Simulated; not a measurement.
## Zn started in the widest void in rocksalt YN, 65 atoms, charge +2

All numbers come from an electronic-structure code (PAW, plane waves, no spin–orbit coupling) at the single k point (¼, ¼, ¼) without its symmetry partners. The atoms were relaxed with PBEsol in a fixed cell; other functionals are single points on those atoms unless said otherwise. The valence top and gap of the host come from its small cell on a dense mesh, with the band extrema sought between the mesh points, lined up by the mean potential, PBEsol gap 0.07 eV, HSE06 gap 1.05 eV, r²SCAN gap 0.54 eV. The charge correction uses an assumed dielectric constant of 20.

Relaxed structure:

```yaml
crystal:
  lattice:
    - [9.71290, 0.00000, 0.00000]
    - [0.00000, 9.71290, 0.00000]
    - [0.00000, 0.00000, 9.71290]
  atoms:
    - { symbol: N, position: [0.24995, 0.00052, 0.00016] }
    - { symbol: N, position: [0.24781, 0.99603, 0.50156] }
    - { symbol: N, position: [0.24781, 0.50191, 0.99565] }
    - { symbol: N, position: [0.25320, 0.49593, 0.49555] }
    - { symbol: N, position: [0.75010, 0.99957, 0.99923] }
    - { symbol: N, position: [0.74906, 0.00070, 0.49953] }
    - { symbol: N, position: [0.74905, 0.49989, 0.00036] }
    - { symbol: N, position: [0.75341, 0.50186, 0.50154] }
    - { symbol: N, position: [0.00033, 0.25015, 0.00015] }
    - { symbol: N, position: [0.99579, 0.24799, 0.50152] }
    - { symbol: N, position: [0.99940, 0.75028, 0.99922] }
    - { symbol: N, position: [0.00054, 0.74923, 0.49950] }
    - { symbol: N, position: [0.50170, 0.24801, 0.99560] }
    - { symbol: N, position: [0.49578, 0.25335, 0.49558] }
    - { symbol: N, position: [0.49969, 0.74924, 0.00037] }
    - { symbol: N, position: [0.50171, 0.75362, 0.50155] }
    - { symbol: N, position: [0.00031, 0.00050, 0.24979] }
    - { symbol: N, position: [0.99941, 0.99958, 0.74993] }
    - { symbol: N, position: [0.99586, 0.50188, 0.24763] }
    - { symbol: N, position: [0.00053, 0.49988, 0.74888] }
    - { symbol: N, position: [0.50171, 0.99601, 0.24768] }
    - { symbol: N, position: [0.49969, 0.00069, 0.74891] }
    - { symbol: N, position: [0.49576, 0.49591, 0.25304] }
    - { symbol: N, position: [0.50170, 0.50188, 0.75322] }
    - { symbol: N, position: [0.25345, 0.25359, 0.25320] }
    - { symbol: N, position: [0.24804, 0.24821, 0.75409] }
    - { symbol: N, position: [0.24803, 0.75445, 0.24787] }
    - { symbol: N, position: [0.25009, 0.74932, 0.74897] }
    - { symbol: N, position: [0.75429, 0.24819, 0.24786] }
    - { symbol: N, position: [0.74917, 0.25027, 0.74899] }
    - { symbol: N, position: [0.74914, 0.74932, 0.24993] }
    - { symbol: N, position: [0.75014, 0.75031, 0.74996] }
    - { symbol: Y, position: [0.99989, 0.00000, 0.99966] }
    - { symbol: Y, position: [0.99582, 0.99595, 0.50088] }
    - { symbol: Y, position: [0.99583, 0.50123, 0.99562] }
    - { symbol: Y, position: [0.00079, 0.49952, 0.49919] }
    - { symbol: Y, position: [0.50112, 0.99597, 0.99561] }
    - { symbol: Y, position: [0.49940, 0.00094, 0.49921] }
    - { symbol: Y, position: [0.49942, 0.49956, 0.00059] }
    - { symbol: Y, position: [0.51919, 0.51934, 0.51898] }
    - { symbol: Y, position: [0.25052, 0.25065, 0.00053] }
    - { symbol: Y, position: [0.22989, 0.23006, 0.51999] }
    - { symbol: Y, position: [0.24859, 0.75392, 0.99571] }
    - { symbol: Y, position: [0.25030, 0.74922, 0.49904] }
    - { symbol: Y, position: [0.75379, 0.24871, 0.99569] }
    - { symbol: Y, position: [0.74907, 0.25044, 0.49902] }
    - { symbol: Y, position: [0.74973, 0.74985, 0.99966] }
    - { symbol: Y, position: [0.75361, 0.75374, 0.50075] }
    - { symbol: Y, position: [0.25051, 0.00089, 0.25029] }
    - { symbol: Y, position: [0.24859, 0.99603, 0.75361] }
    - { symbol: Y, position: [0.22996, 0.52030, 0.22978] }
    - { symbol: Y, position: [0.25029, 0.49938, 0.74886] }
    - { symbol: Y, position: [0.75381, 0.99605, 0.24836] }
    - { symbol: Y, position: [0.74972, 0.00001, 0.74949] }
    - { symbol: Y, position: [0.74906, 0.49939, 0.25007] }
    - { symbol: Y, position: [0.75362, 0.50111, 0.75340] }
    - { symbol: Y, position: [0.00072, 0.25064, 0.25029] }
    - { symbol: Y, position: [0.99589, 0.24870, 0.75359] }
    - { symbol: Y, position: [0.99591, 0.75392, 0.24837] }
    - { symbol: Y, position: [0.99989, 0.74983, 0.74949] }
    - { symbol: Y, position: [0.52017, 0.23007, 0.22972] }
    - { symbol: Y, position: [0.49923, 0.25045, 0.74887] }
    - { symbol: Y, position: [0.49926, 0.74923, 0.25010] }
    - { symbol: Y, position: [0.50098, 0.75375, 0.75339] }
    - { symbol: Zn, position: [0.37405, 0.37412, 0.37392] }
```

Chemical potentials μ are those of reference phases of the elements at zero temperature by the same functional (the usual solids, diamond for C, grey Sn, and the molecules H2, N2, O2, F2, Cl2, Br2 and S8).

```tsv
functional	E(defect) − E(host) − Σ nμ + q·E_VBM (eV)	monopole (eV)	alignment (eV)	formation energy at E_F = VBM (eV)	moment (μB)	wall time, shared host
PBEsol	2.79	0.42	0.29	3.50	0 (no spin)	5.3 s on NVIDIA GB200 (relaxation)
```

**Question.** Estimate the formation energy and moment that HSE06 gives on these atoms.

**Answer.** 2.71 eV at E_F = VBM (1.99 eV before the monopole term 0.42 eV and the alignment 0.30 eV), moment 0 (no spin). r²SCAN gives 3.59 eV.

**Question.** How does the monopole term follow by hand for this cubic cell?

**Answer.** q²·α·e²/(4πε₀)/(2εL) with the Madelung constant α = 2.837 and e²/4πε₀ = 14.40 eV·Å: 4 × 2.837 × 14.40 / (2 × 20 × 9.713) = 0.42 eV.

All elements are taken at their own reference at once; growth conditions shift these energies, within the limits that competing phases set.

One k point and a cell of this size can leave errors of several tenths of an eV in such numbers.
